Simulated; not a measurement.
**How the conductance of Mg/AlN/Mg changes with thickness**

Aim: the conductance of Mg/AlN/Mg junctions as the barrier thickens. Both electrodes are Mg hcp(0001); the barrier is AlN zinc blende(111) (whole bilayers). In the first transport cell, after relaxation, the nearest pair of electrode and barrier is Mg–N at 2.06 Å, along the normal, at the lower face and Mg–Al at 3.20 Å, at a slant, at the upper one. All share a net of side 3.19 Å, which strains the lower electrode by +0.0 % and the barrier by +2.5 %, against typed lattice constants near PBE's. The first steps treat the bulk electrodes alone.

Main program and level: unnamed code; PBE DFT, plane waves, PAW files, in the first sound run; inputs show where later runs differ.

### Step 1. Starting point

The structure is hexagonal, space group P6_3/mmc (No. 194). The conventional cell has a = 3.190 Å, b = 3.190 Å, c = 5.190 Å, α = 90.00°, β = 90.00°, γ = 120.00°. Nearest to Mg lie 12 Mg at 3.18 to 3.19 Å.

### Step 2. Layer spacing of the electrode

The electrode is held to the junction's net and relaxed along the normal; its spacing is used for the ideal lead layers.

The input, input.yaml:

```yaml
crystal:
  lattice:
    - [3.19, 0.0, 0.0]
    - [-1.595, 2.7626210381, 0.0]
    - [0.0, 0.0, 5.19]
  atoms:
    - { symbol: Mg, position: [0.0, 0.0, 0.0] }
    - { symbol: Mg, position: [0.3333333333, 0.6666666667, 0.5] }
kpoints:
  mp_grid: { grid: [12, 12, 6] }
scf:
  occupations: { method: fermi_dirac, width: 0.1 }
  max_iter: 150
hamiltonian:
  xc: pbe
relax:
  f_tol: 0.01
  max_steps: 40
  cell: { fix: [a, b, angles] }
```

The run is started by

```
$ dft run input.yaml --threads 4 --pin off --max-ram 12288MiB --backend cpu --events-out ev --progress --plain --runs-dir out
```

Numbers of over 12 decimals in the logs are rounded to 6 here.

Log:

```text
Engine: dft, aarch64-unknown-linux-gnu
Pseudopotentials: kind: paw
Pseudopotential: Mg, paw, valence charge 10, recommended cutoff 420 eV (normal), Mg.paw
Functional definition: PBE
  parameter kappa = 0.804
  parameter beta = 0.066725
  exchange = pbe_x(kappa = kappa, mu = beta*pi^2/3)
  correlation = pbe_c(beta = beta)
Crystal: 2 atoms, lattice volume = 45.738 Å³
Basis set: ecut = 420 eV, 917 PW (Γ), exchange–correlation on 48×48×72 points (8 copies of the dense FFT grid, shifted against one another)
Bands: 14, of which v1, the nominal top of the filled ones, is band 10 counted from 1 (9 counted from 0)
Symmetry: 24 space group operations
Space group: P63/mmc (ITA 194), of the structure as read, at distance tolerance 3.6e-5 Å
k-points: 76 of 864
Non-local potential: Mg, projectors of the file, l = 0: 3, l = 1: 2, l = 2: 1
PAW form: soft (Blöchl's): semilocal exchange-correlation on the pseudo side does not see the compensation charge
PAW one-centre angular grid: Mg, 110 points (default); XC on 64 Gauss nodes
Initial density: superposition of atomic densities (neutral atoms: chi_scale 0, normalization atom), corrected by the library's trained network
Initial wavefunctions: pseudopotential atomic-orbital guess
Functional: x = pbe(κ = 0.804, μ = 0.219515), c = pbe(β = 0.066725)
SCF iter   1: F=—  HF=-3847.622275 eV  |F-HF|=—  |Δ(HF+E_count)|=         —  Δρ=8.55e-4  dr2=3.88e-4  ethr=1.77e-3  ⟨swp⟩=5.0  Hψ=5339  notcnv=0
preconditioner: auto → none  [metal: Δε(μ)=0.241 eV  Ē_g=6.924 eV  σ=0.100 eV  W_gap=0.45  n_scr=8 (ndim 8)  ℏωp=11.0 eV  f_vac=0.000  D(μ)=0.83/eV (n_scr^D=2)  sad-step TF]
SCF iter   2: F=—  HF=-3847.621894 eV  |F-HF|=—  |Δ(HF+E_count)|=   3.81e-4  Δρ=5.59e-4  dr2=1.67e-4  ethr=1.94e-6  ⟨swp⟩=2.1  Hψ=2242  notcnv=0
SCF iter   3: F=—  HF=-3847.621909 eV  |F-HF|=—  |Δ(HF+E_count)|=   1.49e-5  Δρ=2.51e-4  dr2=1.46e-5  ethr=8.37e-7  ⟨swp⟩=2.0  Hψ=1833  notcnv=0
SCF iter   4: F=—  HF=-3847.621915 eV  |F-HF|=—  |Δ(HF+E_count)|=   6.26e-6  Δρ=9.67e-5  dr2=2.01e-6  ethr=7.31e-8  ⟨swp⟩=2.1  Hψ=1721  notcnv=0
iter 5 did not close the SCF: its close was put off for the readings that it lacked (scf_convergence_deferred on its scf_iter line)
SCF iter   5: F=-3847.621914 eV  HF=-3847.621914 eV  |F-HF|=4.10e-9  |Δ(HF+E_count)|=   1.80e-6  Δρ=6.18e-6  dr2=6.70e-9  ethr=1.01e-8  ⟨swp⟩=2.0  Hψ=1719  notcnv=0
SCF iter   6: F=-3847.621914 eV  HF=-3847.621914 eV  |F-HF|=3.53e-9  |Δ(HF+E_count)|=   8.26e-9  Δρ=3.66e-6  dr2=2.66e-9  ethr=3.35e-11  ⟨swp⟩=1.9  Hψ=3378  notcnv=0
SCF 1 converged in 6 iterations: F = -3847.621914 eV  dr2 = 2.66e-9
  greatest PAW one-centre occupation: 1.000 electrons in one spin orbital (limit 2), on the Mg atom at site 1 (counted from 0), in its partial waves of l = 0
relax step   1: F+E_penalty+E_count = -3847.62191366 eV  Δ(F+E_penalty+E_count) = +0.000e0 eV  max|allowed force component| = 4.163e-17 eV/Å  Δτ_max = 0.0000 Å  P = +0.157 GPa  Ω = 45.738 Å³  fix = [a, b, alpha, beta, gamma]  reactions: a +0.393, b +0.393 GPa  (6 SCF iters, dr2 threshold 1.00e-7 eV, accepted)
Crystal: 2 atoms, lattice volume = 45.603 Å³
Initial density: handed on by an earlier stage of this run
Initial wavefunctions: those handed on with the density
iter 1 solved again at ethr=5.96e-9 eV; its pass at ethr=3.10e-3 eV (dr2=1.19e-6 eV) is discarded
SCF iter   1: F=—  HF=-3847.622071 eV  |F-HF|=—  |Δ(HF+E_count)|=         —  Δρ=4.46e-5  dr2=1.19e-6  ethr=5.96e-9  ⟨swp⟩=3.0  Hψ=8007  notcnv=0
preconditioner: auto → none  [metal: Δε(μ)=0.247 eV  Ē_g=6.935 eV  σ=0.100 eV  W_gap=0.46  n_scr=8 (ndim 8)  ℏωp=11.0 eV  f_vac=0.000  D(μ)=0.82/eV (n_scr^D=2)]
SCF iter   2: F=—  HF=-3847.622083 eV  |F-HF|=—  |Δ(HF+E_count)|=   1.21e-5  Δρ=2.05e-5  dr2=2.44e-7  ethr=5.94e-9  ⟨swp⟩=1.1  Hψ=1068  notcnv=0
SCF iter   3: F=-3847.622083 eV  HF=-3847.622083 eV  |F-HF|=9.09e-12  |Δ(HF+E_count)|=   2.27e-7  Δρ=1.05e-6  dr2=5.07e-10  ethr=1.00e-9  ⟨swp⟩=4.0  Hψ=3079  notcnv=0
SCF 2 converged in 3 iterations: F = -3847.622083 eV  dr2 = 5.07e-10
relax step   2: F+E_penalty+E_count = -3847.62208321 eV  Δ(F+E_penalty+E_count) = -1.696e-4 eV  max|allowed force component| = 7.401e-17 eV/Å  Δτ_max = 0.0000 Å  P = +0.265 GPa  Ω = 45.603 Å³  energy of the carried Pulay correction = +2.702e-6 eV  fix = [a, b, alpha, beta, gamma]  reactions: a +0.437, b +0.437 GPa  (3 SCF iters, dr2 threshold 2.00e-7 eV, accepted)
Crystal: 2 atoms, lattice volume = 45.558 Å³
iter 1 solved again at ethr=6.69e-10 eV; its pass at ethr=3.10e-3 eV (dr2=1.34e-7 eV) is discarded
SCF iter   1: F=—  HF=-3847.622084 eV  |F-HF|=—  |Δ(HF+E_count)|=         —  Δρ=1.48e-5  dr2=1.28e-7  ethr=6.69e-10  ⟨swp⟩=3.1  Hψ=8040  notcnv=0
preconditioner: auto → none  [metal: Δε(μ)=0.248 eV  Ē_g=6.938 eV  σ=0.100 eV  W_gap=0.47  n_scr=8 (ndim 8)  ℏωp=11.0 eV  f_vac=0.000  D(μ)=0.82/eV (n_scr^D=2)]
SCF iter   2: F=—  HF=-3847.622095 eV  |F-HF|=—  |Δ(HF+E_count)|=   1.12e-5  Δρ=6.93e-6  dr2=2.79e-8  ethr=6.41e-10  ⟨swp⟩=2.4  Hψ=1726  notcnv=0
SCF iter   3: F=-3847.622095 eV  HF=-3847.622095 eV  |F-HF|=7.73e-12  |Δ(HF+E_count)|=   2.64e-8  Δρ=6.37e-7  dr2=1.63e-10  ethr=7.70e-11  ⟨swp⟩=4.0  Hψ=3092  notcnv=0
SCF 3 converged in 3 iterations: F = -3847.622095 eV  dr2 = 1.63e-10
relax step   3: F+E_penalty+E_count = -3847.62209503 eV  Δ(F+E_penalty+E_count) = -1.182e-5 eV  max|allowed force component| = 3.701e-17 eV/Å  Δτ_max = 0.0000 Å  P = +0.302 GPa  Ω = 45.558 Å³  energy of the carried Pulay correction = +3.596e-6 eV  fix = [a, b, alpha, beta, gamma]  reactions: a +0.452, b +0.452 GPa  (3 SCF iters, dr2 threshold 1.54e-8 eV, accepted)
Initial wavefunctions: pseudopotential atomic-orbital guess (no wavefunctions were taken with the density)
iter 1 solved again at ethr=2.49e-8 eV; its pass at ethr=3.10e-3 eV (dr2=4.97e-6 eV) is discarded
SCF iter   1: F=—  HF=-3847.622081 eV  |F-HF|=—  |Δ(HF+E_count)|=         —  Δρ=1.51e-6  dr2=6.79e-10  ethr=2.49e-8  ⟨swp⟩=3.6  Hψ=8493  notcnv=0
SCF iter   2: F=—  HF=-3847.622091 eV  |F-HF|=—  |Δ(HF+E_count)|=   1.05e-5  Δρ=8.03e-7  dr2=5.11e-11  ethr=3.39e-12  ⟨swp⟩=3.0  Hψ=2216  notcnv=0
SCF iter   3: F=-3847.622091 eV  HF=-3847.622091 eV  |F-HF|=3.27e-11  |Δ(HF+E_count)|=  5.23e-11  Δρ=4.24e-7  dr2=1.35e-11  ethr=1.00e-12  ⟨swp⟩=5.0  Hψ=3871  notcnv=0
SCF 4 converged in 3 iterations: F = -3847.622091 eV  dr2 = 1.35e-11
relax step   4: F+E_penalty+E_count = -3847.62209136 eV  Δ(F+E_penalty+E_count) = +3.668e-6 eV  max|allowed force component| = 3.932e-17 eV/Å  Δτ_max = 0.0000 Å  P = +0.302 GPa  Ω = 45.558 Å³  fix = [a, b, alpha, beta, gamma]  reactions: a +0.452, b +0.452 GPa  stress off target by 3.12e-4 GPa on what of the cell is left free  SCF on the basis re-selected at this cell (its energy is not comparable with the rows above)  (3 SCF iters)
basis re-selected at this cell: Δ(F+E_penalty+E_count) = +3.668e-6 eV, ΔP = +0.000 GPa vs the last step (what re-selecting the basis moved, of the pressure what is left beyond the Pulay correction that the steps carried, after the strain that the cell walked since its last selection, with what the two solves' SCF thresholds leave and, on support functions, any second-order correction that the steps lacked; it is no m [...]
SCF converged after 3 iterations
Free energy (F): -3847.622091 eV
Harris-Foulkes:  -3847.622091 eV  (|F-HF|=3.27e-11)
Internal energy: -3847.595508 eV  (E = F + TS)
E sigma→0 (E₀):  -3847.608800 eV
Entropy (-TS):   -0.026583 eV (-13.292 meV/atom)
Fermi energy:    5.688279 eV
--- Per-component energies (eV) ---
  E_band       = -713.488740
  E_kinetic    = 149.768020
  E_local      = -3234.718011  (includes V_loc(G=0)·N_el)
  E_nonlocal   = 191.377418
  E_hartree    = 1154.964548
  E_xc         = -56.886362
  E_vxc        = -73.387316  (∫ρ·V_xc dr)
  E_paw        = -585.007494  (= ΣΔE_a)
  E_vpaw       = -56.457896  (= ΣTr[D̂ρ^β])
  E_aug_tail   = -0.000006  (compensation charges beyond the density's cutoff)
  E_ewald      = -1467.093621
  E_smearing   = -0.026583  (= −TS)
  E_closure    = 0.000000  (closes the sum)
  Σ components = -3847.622091   (vs F -3847.622091, Δ=0.00e0)
--- Forces (eV/Å), atoms counted from 1 ---
  atom   1  Mg     0.00000000     0.00000000     0.00000000
  atom   2  Mg     0.00000000    -0.00000000     0.00000000
  max |Σ_I F_I| component: 4.63e-18 eV/Å
--- Stress (GPa, compression-positive) ---
        0.452490       0.000000       0.000000
        0.000000       0.452490       0.000000
        0.000000       0.000000       0.000312
  P = ⅓ Tr σ = 0.3018 GPa (3.018 kbar)
--- Relaxed structure (3 steps of the walk, 3 accepted, 1 SCFs on fresh bases) ---
  F+E_penalty+E_count = -3847.62209136 eV   max|allowed force component| = 3.932e-17 eV/Å   (the final SCF, on the basis selected at the relaxed cell)
  cell:  # Å, volume = 45.5579 Å³
    - [3.190000, 0, 0.0]
    - [-1.595000, 2.762621, 0.0]
    - [0.0, 0.0, 5.169541]
  atoms:
    - { symbol: Mg, position: [9.251858539620023e-18, -5.08852219630634e-17, 0.0] }
    - { symbol: Mg, position: [0.333333, 0.666667, 0.5] }
```

It took 2.1 s on 4 threads of Arm Neoverse V1, shared host; peak memory 0.32 GiB; 7.3 s of CPU time.

Relaxation path:

```csv
step,energy less that of the first step (eV),largest force component (eV/Å),pressure (GPa),volume (Å³)
1,0.0000,0.0000,0.16,45.74
2,-0.0002,0.0000,0.27,45.60
3,-0.0002,0.0000,0.30,45.56
4*,-0.0002,0.0000,0.30,45.56
```

Relaxation steps marked * repeat the geometry before them on a plane-wave basis chosen anew for their cell, so energy and pressure can jump there.

The run keeps the 24 symmetry operations that it works with, so distortions that break them were not tested.

```csv
"conventional cell, symmetrised",before,after,change
a (Å),3.190,3.190,+0.0 %
b (Å),3.190,3.190,+0.0 %
c (Å),5.190,5.170,-0.4 %
volume (Å³/atom),22.87,22.78,-0.4 %
```

Final coordinates:

```cif
data_structure
_symmetry_space_group_name_H-M 'P 1'
_symmetry_Int_Tables_number 1
_cell_length_a 3.1900
_cell_length_b 3.1900
_cell_length_c 5.1695
_cell_angle_alpha 90.000
_cell_angle_beta 90.000
_cell_angle_gamma 120.000
_cell_volume 45.56
loop_
_atom_site_label
_atom_site_type_symbol
_atom_site_fract_x
_atom_site_fract_y
_atom_site_fract_z
_atom_site_occupancy
Mg1 Mg 0.00000 0.00000 0.00000 1
Mg2 Mg 0.33333 0.66667 0.50000 1
```

This step gave:

* free energy: -3847.6221 eV
* Fermi energy: 5.688 eV
* pressure: 0.3018 GPa

The cell shrank by 0.4 % in volume.

(Continued in part 2 of 6.)

[Logs are printed without paths, hosts, clocks, repeated set-up lines and the standing remarks that a program may print on its own settings, such as how far it seeks lower states.]

[Hosts, paths, dates, database ids (printed as entryN), source tags and the programs' standing remarks are cut or masked in the printed files.]
